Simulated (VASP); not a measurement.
# Mo (Im-3m) in VASP: notebook, part 2 of 2

VASP 6.6.1.

### 3 Relaxation of cell and atoms, PBE, target pressure 22 GPa, at which the enthalpy is minimised

This run uses another cell than the first one, of 14.64 Å³/atom, 0.940 times its volume.

The input, INCAR:

```
PREC = Accurate
ENCUT = 350
EDIFF = 1E-7
ISMEAR = 0
SIGMA = 0.1
LREAL = F
LASPH = T
NELM = 100
ALGO = Normal
ISIF = 3
LWAVE = F
LCHARG = F
GGA = PE
IBRION = 2
NSW = 80
EDIFFG = -0.002
PSTRESS = 220.0
```

The input, KPOINTS:

```
Automatic mesh
0
Gamma
  18 18 18
```

The input, POSCAR:

```
Mo                                      
1.0
   -1.5411835647      1.5411835647      1.5411835647
    1.5411835647     -1.5411835647      1.5411835647
    1.5411835647      1.5411835647     -1.5411835647
  Mo            
     1
Direct
     0.0000000000000000    0.0000000000000000    0.0000000000000000
```

Potentials or basis: VASP PAW PBE potentials, release 64 (Mo_sv).

The run is started by

```sh
cat potpaw_PBE.64/Mo_sv/POTCAR > POTCAR
mpirun -np 1 vasp_std > vasp.out
```

OUTCAR:

```text
PREC = Accurate
   ENCUT = 350
   EDIFF = 1E-7
   ISMEAR = 0
   LREAL = F
   LASPH = T
   NELM = 100
   ISIF = 3
   GGA = PE
   IBRION = 2
   NSW = 80
   EDIFFG = -0.002
   PSTRESS = 220.0

 ion  position               nearest neighbor table
   1  0.000  0.000  0.000-

  LATTYP: Found a body centered cubic cell.
 ALAT       =     3.0823671294

  Lattice vectors:

 A1 = (  -1.5411835647,   1.5411835647,   1.5411835647)
 A2 = (   1.5411835647,  -1.5411835647,   1.5411835647)
 A3 = (   1.5411835647,   1.5411835647,  -1.5411835647)

Analysis of symmetry for initial positions (statically):
=====================================================================
 Subroutine PRICEL returns:
 Original cell was already a primitive cell.

 Routine SETGRP: Setting up the symmetry group for a
 body centered cubic supercell.

 Subroutine GETGRP returns: Found 48 space group operations
 (whereof 48 operations were pure point group operations)
 out of a pool of 48 trial point group operations.

The static configuration has the point symmetry O_h .

Analysis of symmetry for dynamics (positions and initial velocities):
=====================================================================
 Subroutine PRICEL returns:
 Original cell was already a primitive cell.

 Routine SETGRP: Setting up the symmetry group for a
 body centered cubic supercell.

 Subroutine GETGRP returns: Found 48 space group operations
 (whereof 48 operations were pure point group operations)
 out of a pool of 48 trial point group operations.

The dynamic configuration has the point symmetry O_h .

 Subroutine INISYM returns: Found 48 space group operations
 (whereof 48 operations are pure point group operations),
 and found     1 'primitive' translations

[... 126 lines left out ...]
  energy-cutoff  :      350.00
  volume of cell :       14.64
 maximum number of plane-waves:       236
   NGX =  9   NGY =  9   NGZ =  9

--------------------------------------- Ionic step        1  -------------------------------------------

 number of electron      13.9999992 magnetization

 Free energy of the ion-electron system (eV)
  ---------------------------------------------------
  ext. energy  EPLUGINS =         0.00000000
  ---------------------------------------------------
  free energy    TOTEN  =       -10.84880972 eV

  energy without entropy =      -10.84690876  energy(sigma->0) =      -10.84785924

------------------------ aborting loop because EDIFF is reached ----------------------------------------

  FORCE on cell =-STRESS in cart. coord.  units (eV):
  Direction    XX          YY          ZZ          XY          YZ          ZX
  --------------------------------------------------------------------------------------
  -------------------------------------------------------------------------------------
  Total        2.0062605      2.0062605      2.0062605      0.0000000      0.0000000     -0.0000000
  in kB      219.5203608    219.5203608    219.5203608      0.0000000      0.0000000     -0.0000000
  external PRESSURE =      -0.4796392 kB  Pullay stress =     220.0000000 kB
[... 61 lines left out ...]
--------------------------------------- Ionic step        3  -------------------------------------------

 number of electron      13.9999992 magnetization

 Free energy of the ion-electron system (eV)
  ---------------------------------------------------
  ext. energy  EPLUGINS =         0.00000000
  ---------------------------------------------------
  free energy    TOTEN  =       -10.84848550 eV

  energy without entropy =      -10.84658545  energy(sigma->0) =      -10.84753547

 E-fermi :  13.7172     XC(G=0): -13.7653

 val. band max:       13.6957754722   @ k =  -0.3889   0.4444   0.2778
 cond. band min:      13.7575191662   @ k =  -0.3333   0.3889   0.2778
 fundamental gap:      0.0617436940
 Fermi energy:        13.7171874218

 k-point     1 :       0.0000    0.0000    0.0000
  band No.  band energies     occupation
      1     -47.6081      2.00000
      2     -20.7136      2.00000
      3     -20.7136      2.00000
      4     -20.7136      2.00000
      5       6.2398      2.00000
      6      12.1820      2.00000
      7      12.1820      2.00000
      8      12.1820      2.00000
      9      15.4593      0.00000
     10      15.4593      0.00000
     11      28.6003      0.00000
[... 309 lines left out ...]
 k-point    24 :       0.3889    0.1111    0.0000
  band No.  band energies     occupation
      1     -47.2633      2.00000
      2     -22.3259      2.00000
      3     -21.3049      2.00000
      4     -20.8039      2.00000
      5       8.4026      2.00000
      6      10.1333      2.00000
      7      13.8003      0.23979
      8      15.3841      0.00000
      9      16.6585      0.00000
     10      19.5850      0.00000
     11      26.2428      0.00000

 [... further k-points ...]

------------------------ aborting loop because EDIFF is reached ----------------------------------------

  FORCE on cell =-STRESS in cart. coord.  units (eV):
  Direction    XX          YY          ZZ          XY          YZ          ZX
  --------------------------------------------------------------------------------------
  -------------------------------------------------------------------------------------
  Total        2.0112705      2.0112705      2.0112705      0.0000000      0.0000000      0.0000000
  in kB      220.1040816    220.1040816    220.1040816      0.0000000      0.0000000      0.0000000
  external PRESSURE =       0.1040816 kB  Pullay stress =     220.0000000 kB
[... 20 lines left out ...]
  energy  without entropy=      -10.8465854544  energy(sigma->0) =      -10.84753547

  enthalpy is  TOTEN    =        -8.8381660474 eV   P V=        2.0103194478

 reached required accuracy - stopping structural energy minimisation
```

OSZICAR:

```text
N       E                     dE             d eps       ncg     rms          rms(c)
DAV:   1     0.623387371133E+02    0.62339E+02   -0.67856E+03  4451   0.985E+02
DAV:   2    -0.106480716589E+02   -0.72987E+02   -0.70294E+02  4596   0.281E+02
DAV:   3    -0.114418675125E+02   -0.79380E+00   -0.79020E+00  5040   0.293E+01
DAV:   4    -0.114435425603E+02   -0.16750E-02   -0.16750E-02  4616   0.159E+00
[... 18 lines left out ...]
DAV:   1    -0.108485235042E+02   -0.99236E-03   -0.97255E-04  4500   0.448E-01    0.752E-02
DAV:   2    -0.108484893107E+02    0.34194E-04   -0.71368E-05  4473   0.108E-01    0.131E-02
DAV:   3    -0.108484861378E+02    0.31729E-05   -0.12106E-05  4632   0.440E-02    0.112E-02
DAV:   4    -0.108484855020E+02    0.63577E-06   -0.18297E-07  3894   0.473E-03    0.589E-04
DAV:   5    -0.108484854952E+02    0.67912E-08   -0.17375E-08  2208   0.165E-03
   3 F= -.88381660E+01 E0= -.88372160E+01  d E =-.389940E-06
```

CONTCAR:

```text
Mo
   1.00000000000000
    -1.5411006185595890    1.5411006185595890    1.5411006185595890
     1.5411006185595890   -1.5411006185595890    1.5411006185595890
     1.5411006185595890    1.5411006185595890   -1.5411006185595890
  Mo
     1
Direct
     0.0000000000000000    0.0000000000000000    0.0000000000000000

  0.00000000E+00  0.00000000E+00  0.00000000E+00
```

Wall time 7.5 s (1 thread of Intel Xeon 6975P-C (Granite Rapids), shared host); peak memory 0.12 GiB.

What came out:

| Property | Result |
| --- | --- |
| Free energy | -10.8485 eV |
| Relaxed volume | 14.64 Å³/atom |
| Relaxed cell | a = 2.669 Å, b = 2.669 Å, c = 2.669 Å, α = 109.47°, β = 109.47°, γ = 109.47° |
| Space group after relaxing (to 0.05 Å) | Im-3m (No. 229) |
| Energy change on relaxing (the enthalpy is what falls) | +0.3 meV/atom |
| Ionic steps | 3 |
| Pressure after relaxing | 22.0 GPa |
| Band gap on the k mesh | none (metal or under the smearing width) |

The path:
```tsv
step	energy change (eV)	largest force (eV/Å)	pressure (GPa)	volume (Å³)
1	0.0000	0.0000	21.95	14.64
2	0.0013	0.0000	22.18	14.63
3	0.0003	0.0000	22.01	14.64
```

Final structure:
```
Mo
1.0
    -1.54110    1.54110    1.54110
     1.54110   -1.54110    1.54110
     1.54110    1.54110   -1.54110
Mo
1
Direct
  0.00000 0.00000 0.00000
```

Caveat: the cell is relaxed towards a set pressure, so the enthalpy falls and the energy may rise.

### 4 Vibrations by finite differences, PBE

This run uses another cell than the first one, of 14.64 Å³/atom, 0.940 times its volume.

The input, INCAR:

```
PREC = Accurate
ENCUT = 350
EDIFF = 1E-8
ISMEAR = 0
SIGMA = 0.1
LREAL = F
LASPH = T
NELM = 100
ALGO = Normal
ISIF = 3
LWAVE = F
LCHARG = F
GGA = PE
NBANDS = 13
IBRION = 6
NFREE = 2
POTIM = 0.015
NSW = 1
```

KPOINTS is that of step 3.

The input, POSCAR:

```
Mo                                      
1.0
   -1.5411006186      1.5411006186      1.5411006186
    1.5411006186     -1.5411006186      1.5411006186
    1.5411006186      1.5411006186     -1.5411006186
  Mo            
     1
Direct
     0.0000000000000000    0.0000000000000000    0.0000000000000000
```

Potentials or basis: VASP PAW PBE potentials, release 64 (Mo_sv).

The run is started by

```sh
cat potpaw_PBE.64/Mo_sv/POTCAR > POTCAR
mpirun -np 1 vasp_std > vasp.out
```

OUTCAR:

```text
PREC = Accurate
   ENCUT = 350
   EDIFF = 1E-8
   ISMEAR = 0
   LREAL = F
   LASPH = T
   NELM = 100
   ISIF = 3
   GGA = PE
   IBRION = 6
   NFREE = 2
   POTIM = 0.015
   NSW = 1

 ion  position               nearest neighbor table
   1  0.000  0.000  0.000-

  LATTYP: Found a body centered cubic cell.
 ALAT       =     3.0822012372

[... 817 lines left out ...]
      0.000000  0.000000  0.000000     0.237122    0.971480    0.000000

   2 f/i=    0.000000 THz     0.000000 2PiTHz    0.000000 cm-1     0.000000 meV
             X         Y         Z           dx          dy          dz
      0.000000  0.000000  0.000000    -0.971480    0.237122    0.000000

   3 f/i=    0.000000 THz     0.000000 2PiTHz    0.000000 cm-1     0.000000 meV
             X         Y         Z           dx          dy          dz
      0.000000  0.000000  0.000000     0.000000    0.000000    1.000000

--------------------------------------------------------------------------------------------------------

 ELASTIC MODULI CONTR FROM IONIC RELAXATION (kBar)
 Direction    XX          YY          ZZ          XY          YZ          ZX
 --------------------------------------------------------------------------------
 XX           0.0000      0.0000      0.0000      0.0000      0.0000      0.0000
 YY           0.0000      0.0000      0.0000      0.0000      0.0000      0.0000
 ZZ           0.0000      0.0000      0.0000      0.0000      0.0000      0.0000
 XY           0.0000      0.0000      0.0000      0.0000      0.0000      0.0000
 YZ           0.0000      0.0000      0.0000      0.0000      0.0000      0.0000
 ZX           0.0000      0.0000      0.0000      0.0000      0.0000      0.0000
 --------------------------------------------------------------------------------

 TOTAL ELASTIC MODULI (kBar)
 Direction    XX          YY          ZZ          XY          YZ          ZX
 --------------------------------------------------------------------------------
 XX        6011.1940   2000.9143   2000.9143      0.0000     -0.0000      0.0000
 YY        2000.9143   6011.1940   2000.9143      0.0000      0.0000      0.0000
 ZZ        2000.9143   2000.9143   6011.1940     -0.0000      0.0000     -0.0000
 XY           0.0000      0.0000     -0.0000   1482.8815      0.0000     -0.0000
 YZ          -0.0000      0.0000      0.0000      0.0000   1482.8815      0.0000
 ZX           0.0000      0.0000     -0.0000     -0.0000      0.0000   1482.8815
 --------------------------------------------------------------------------------
```

OSZICAR:

```text
N       E                     dE             d eps       ncg     rms          rms(c)
DAV:   1     0.641800269087E+02    0.64180E+02   -0.64768E+03  5254   0.836E+02
DAV:   2    -0.107378955005E+02   -0.74918E+02   -0.72256E+02  5775   0.255E+02
DAV:   3    -0.114417673152E+02   -0.70387E+00   -0.70257E+00  5585   0.247E+01
[... 14 lines left out ...]
DAV:   3    -0.108484792659E+02    0.47532E-03   -0.14501E-03  5675   0.517E-01    0.195E-02
DAV:   4    -0.108484856981E+02   -0.64321E-05   -0.69970E-05  5460   0.878E-02    0.108E-02
DAV:   5    -0.108484881867E+02   -0.24886E-05   -0.23317E-06  5670   0.214E-02    0.359E-03
DAV:   6    -0.108484885400E+02   -0.35325E-06   -0.22322E-07  5265   0.606E-03    0.121E-03
DAV:   7    -0.108484887168E+02   -0.17688E-06   -0.16045E-08  4652   0.166E-03    0.420E-05
DAV:   8    -0.108484887156E+02    0.11873E-08   -0.22364E-10  2640   0.158E-04
  15 F= -.10848489E+02 E0= -.10847539E+02  d E =-.190004E-02
```

stdout:

```text
POSCAR found type information on POSCAR Mo
 POSCAR found :  1 types and       1 ions
 scaLAPACK will be used
 LDA part: xc-table for (Slater+PW92), standard interpolation
 POSCAR, INCAR and KPOINTS ok, starting setup
 FFT: planning ... GRIDC
 FFT: planning ... GRID_SOFT
 FFT: planning ... GRID
 WAVECAR not read
 entering main loop
 Found     1 degrees of freedom:
 Adding 6 more for cell shape distortion
 Finite differences POTIM= 0.01500 DOF=   7
 bond charge predicted
 Finite differences progress:
 bond charge predicted
 Finite differences progress:
 bond charge predicted
 Finite differences progress:
 bond charge predicted
 Finite differences progress:
 bond charge predicted
 Finite differences progress:
 bond charge predicted
 Finite differences progress:
 bond charge predicted
 Finite differences progress:
 bond charge predicted
 Finite differences progress:
 bond charge predicted
 Finite differences progress:
 bond charge predicted
 Finite differences progress:
 bond charge predicted
 Finite differences progress:
 bond charge predicted
 Finite differences progress:
 bond charge predicted
 Finite differences progress:
 bond charge predicted
 Finite differences progress:
```

Run time: 2.9 min. Hardware: 1 thread of Intel Xeon 6975P-C (Granite Rapids), shared host; peak memory 0.4 GiB.

What came out:

```
Elastic constants C11, C12, C44 : 623, 222, 148 GPa
Voigt bulk modulus              : 356 GPa
```

Elastic tensor in Voigt notation (GPa, in the Cartesian axes of the cell as first typed):
```
623 222 222   0   0   0
222 623 222   0   0   0
222 222 623   0   0   0
  0   0   0 148   0   0
  0   0   0   0 148   0
  0   0   0   0   0 148
```

Clamped-ion elastic tensor (GPa):
```
623 222 222   0   0   0
222 623 222   0   0   0
222 222 623   0   0   0
  0   0   0 148   0   0
  0   0   0   0 148   0
  0   0   0   0   0 148
```

Note on the elastic constants: the cell is under a pressure of 22.0 GPa, the mean of the first three numbers on OUTCAR's first "in kB" line. That line isn't among those quoted here. VASP's IBRION = 6 tables leave the pressure out of the nine constants of the upper-left block (C11, C12, …, C33). This is a convention, and it matters only for a stressed cell: the moduli and the test of stability need the slopes of stress against strain, which include it. So 22.0 GPa was added to those nine, and the others, such as C44, are unchanged. That makes C11 623 GPa in place of 601, and the Voigt bulk modulus 356 GPa in place of 334. The table in the OUTCAR excerpt is as VASP printed it.

Caveat: elastic constants of metals need much finer meshes, so these are rough.
